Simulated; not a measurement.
Method: DFT PBE, scalar-relativistic, plane waves, PAW. All cells share a 420 eV cutoff and Γ-centred k meshes spaced at most about 0.3 Å⁻¹ (about 0.25 or finer for metals, 2π included). No spin polarisation.

Each guess is relaxed in cell and atoms at zero pressure, on a coarse mesh first where it starts far from rest and then on a converged one. The steps can't lower the symmetry of the start, but it can rise. Energies are static (0 K, no zero-point motion).

Two unrelaxed guesses for MgCd2SeS2:

A.

Space group I4/mmm (No. 139). a = 4.554 Å, b = 4.554 Å, c = 12.364 Å, α = 90.00°, β = 90.00°, γ = 90.00°
```json
{"atom": "Mg", "site": "2a", "symmetry": "4/mmm", "x": "0.0000", "y": "0.0000", "z": "0.0000"}
{"atom": "Cd", "site": "4e", "symmetry": "4mm", "x": "0.0000", "y": "0.0000", "z": "0.3555"}
{"atom": "Se", "site": "2b", "symmetry": "4/mmm", "x": "0.5000", "y": "0.5000", "z": "0.0000"}
{"atom": "S", "site": "4d", "symmetry": "-4m2", "x": "0.5000", "y": "0.0000", "z": "0.2500"}
```

B.

Space group P-4m2 (No. 115). a = 4.452 Å, b = 4.452 Å, c = 7.541 Å, α = 90.00°, β = 90.00°, γ = 90.00°
```
atom  site  symmetry       x       y       z
  Mg    1a      -4m2  0.0000  0.0000  0.0000
  Cd    2g      2mm. 0.5000  0.0000  0.8328
  Se    1b      -4m2  0.5000  0.5000  0.0000
   S    2g      2mm. 0.5000  0.0000  0.3183
```

Task: Do they relax into the same structure? If not, which is lower?

Result: No. B ends lower, by 0.34 eV/atom. A: I4/mmm at 21.4 Å³/atom → I4/mmm at 28.0 Å³/atom; B: P-4m2 at 24.9 Å³/atom → P-4m2 at 26.3 Å³/atom. Counting S or Se atoms around Cd and Mg (for each partner element, those within 1.25 times its shortest distance or 1.15 times the sum of covalent radii, where it is the nearest in units of that sum or under 1.3; the shortest distance is added where it is long for a bond), the end of A has Mg 4 from 3.3 Å, Cd 5 and the end of B has Mg 4, Cd 5. End of A. Conventional cell: a = 4.719 Å, c = 15.060 Å. Mg has 4 Se at 3.34 Å; Cd has 4 S at 2.58 Å and 1 Se at 2.72 Å; Se has 2 Cd at 2.72 Å and 4 Mg at 3.34 Å; S has 4 Cd at 2.58 Å and 4 S at 3.34 Å. End of B. Conventional cell: a = 3.752 Å, c = 11.217 Å. Around Mg lie 4 Se at 2.65 Å; Cd is surrounded by 5 S at 2.67–2.71 Å; around Se lie 4 Mg at 2.65 Å; S has 5 Cd at 2.67–2.71 Å.

Ends held by symmetry can be saddle points. No dispersion correction is applied, so the spacing and binding between layers, chains or molecules are poorly described (P-4m2), and this can change margins and order among such cells.
